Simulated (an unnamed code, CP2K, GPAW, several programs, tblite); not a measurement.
## What each method gives for ZnHgO2 (ordering on zincblende)

ZnHgO2 as one 4-atom ordering (R3m) on the zincblende lattice, relaxed with r2SCAN in the unnamed code, was computed with several methods. Space group R3m (No. 160), trigonal; conventional cell a = 3.330 Å, c = 17.789 Å, 14.23 Å³ an atom. Zn has 4 O at 1.90–2.02 Å; Hg has 4 O at 2.20–2.26 Å; O has 3 Zn at 2.02 Å and 1 Hg at 2.20 Å; O has 1 Zn at 1.90 Å and 3 Hg at 2.26 Å. The structure was generated, not taken from experiment, and needn't be the ground state; spin polarisation is off.

```yaml
crystal:
  lattice:
    - [1.66485, 0.96120, 5.92970]
    - [-1.66485, 0.96120, 5.92970]
    - [0.00000, -1.92241, 5.92970]
  atoms:
    - { symbol: Zn, position: [0.99887, 0.99887, 0.99887] }
    - { symbol: Hg, position: [0.49148, 0.49148, 0.49148] }
    - { symbol: O, position: [0.36782, 0.36782, 0.36782] }
    - { symbol: O, position: [0.89183, 0.89183, 0.89183] }
```

Gaps and times are for a single point on this cell; volume and bulk modulus come from each method's own relaxation or energy curve at fixed shape, which is too stiff where a cell has free coordinates or axes. Times are rough, from shared hosts (Arm Neoverse V1), and each method has its own mesh and cell size. A double dagger marks a value from a curve with shape and coordinates held. A star marks a curve whose lowest point is an end point. GFN1-xTB (tblite), GFN2-xTB (tblite) treat a cluster of cells at its zone centre, which samples few k points: where these miss a band edge, the gap comes out too large for that reason alone. Gaps from k meshes are read at a limited set of points (mesh, symmetry points, PBE's band edges), so each method's own least gap may be somewhat smaller. xTB and the PM methods were fitted mostly to molecules, and can miss a solid's gap by electronvolts. Minimal bases can be far off for gaps. d marks a direct gap, i an indirect one (no mark: not told apart), a dash a value that wasn't computed or didn't pass its checks.

```
                              method              kind      gap (eV)  own volume (Å³/atom)  bulk modulus (GPa)  atoms computed  processor time
light PBE (260 eV and a coarse mesh)  light plane-wave  overlap 0.02                     –                   –               4           2.2 s
                   GFN1-xTB (tblite)     tight binding             0                14.34‡                 59‡             108               –
                   GFN2-xTB (tblite)     tight binding             0                     –                   –             108               –
                                 PBE         semilocal  overlap 0.02                 14.92                104‡               4            18 s
              PBE/single zeta (GPAW)       small basis  overlap 0.02                     –                   –               4               –
                      PBE/SZV (CP2K)       small basis  overlap 0.02               15.64*‡               103*‡               4               –
                              r2SCAN         semilocal             0                 14.23                124‡               4            61 s
                     PBE/DZVP (CP2K)       small basis  overlap 0.02                15.06‡                105‡               4               –
```

Volumes against r2SCAN's: PBE +4.8 %.

Runs without a result: PM7 (MOPAC) (single point).

With PBE and r2SCAN the bands overlap or touch, or nearly. Semilocal functionals can close a real gap, so this doesn't show a metal; small gaps of other methods may in turn close between the points read or with spin-orbit coupling, and the solid may be a semimetal.

Spin-orbit coupling is left out; in compounds of Pb, Bi, Tl or Hg it can lower a gap by up to about 1 eV, split its edges or invert the bands.
